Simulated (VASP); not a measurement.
# From VASP inputs to the unnamed code: CaS (rocksalt)

INCAR, step 1 (ground state)

```
LREAL = .FALSE.
NELM = 120
SIGMA = 0.01
ENCUT = 400
LCHARG = .FALSE.
LWAVE = .TRUE.
ISMEAR = 0
EDIFF = 1E-7
GGA = PE
PREC = Accurate
LASPH = .TRUE.
```

INCAR, step 2 (empty bands)

```
NELM = 1
SIGMA = 0.01
LOPTICS = .TRUE.
ISMEAR = 0
LCHARG = .FALSE.
LASPH = .TRUE.
PREC = Accurate
EDIFF = 1E-7
ALGO = Exact
LWAVE = .TRUE.
ENCUT = 400
NBANDS = 350
GGA = PE
LREAL = .FALSE.
ISTART = 1
```

INCAR, step 3 (GW)

```
NOMEGA = 64
ISTART = 1
LCHARG = .FALSE.
LWAVE = .FALSE.
GGA = PE
NELMGW = 1
ENCUTGWSOFT = 220
LASPH = .TRUE.
NELM = 120
PREC = Accurate
ISMEAR = 0
SIGMA = 0.01
ENCUT = 400
ENCUTGW = 220
EDIFF = 1E-7
NBANDS = 350
NBANDSGW = 16
LREAL = .FALSE.
ALGO = EVGW0
PRECFOCK = Fast
```

KPOINTS

```
KPOINTS created by Atomic Simulation Environment
0
Gamma
4 4 4
0 0 0
```

POSCAR

```
Ca S
 1.0000000000000000
     0.0000000000000000    2.8479451032394798    2.8479451032394798
     2.8479451032394798    0.0000000000000000    2.8479451032394798
     2.8479451032394798    2.8479451032394798    0.0000000000000000
 Ca  S
   1   1
Cartesian
  0.0000000000000000 -0.0000000000000000 -0.0000000000000000
  2.8479451032394798  2.8479451032394798  2.8479451032394798
```

VASP ran with the GW set of PAW datasets (16 valence electrons in the cell).

Question: Translate these files to an unnamed-code input.

Answer: 

```yaml
crystal:
  lattice:
    - [0.0, 2.8479451032, 2.8479451032]
    - [2.8479451032, 0.0, 2.8479451032]
    - [2.8479451032, 2.8479451032, 0.0]
  atoms:
    - { symbol: Ca, position: [0.0, 0.0, 0.0] }
    - { symbol: S, position: [0.5, 0.5, 0.5] }
kpoints:
  mp_grid: { grid: [4, 4, 4] }
hamiltonian:
  xc: pbe
scf:
  occupations: { method: fixed }
gw:
  n_empty_bands: 342
  ecut_chi: 220
  qp_bands: [v2, c2]
  qp_kpoints: band_edges
  screening: { model: contour_deformation }
```

Other inputs would serve too.

|  | VASP | unnamed code |
| --- | --- | --- |
| PBE gap on the mesh | 2.36 eV | 2.36 eV |
| G₀W₀ gap on the mesh | 4.27 eV | 4.20 eV |

Each program uses its own PAW datasets. VASP's cell holds 16 valence electrons and the unnamed code's 16. Both sum 342 empty bands with a screening cutoff of 220 eV, short of the basis and mesh limit, and the G₀W₀ gap is that of the linearised levels of the first step.
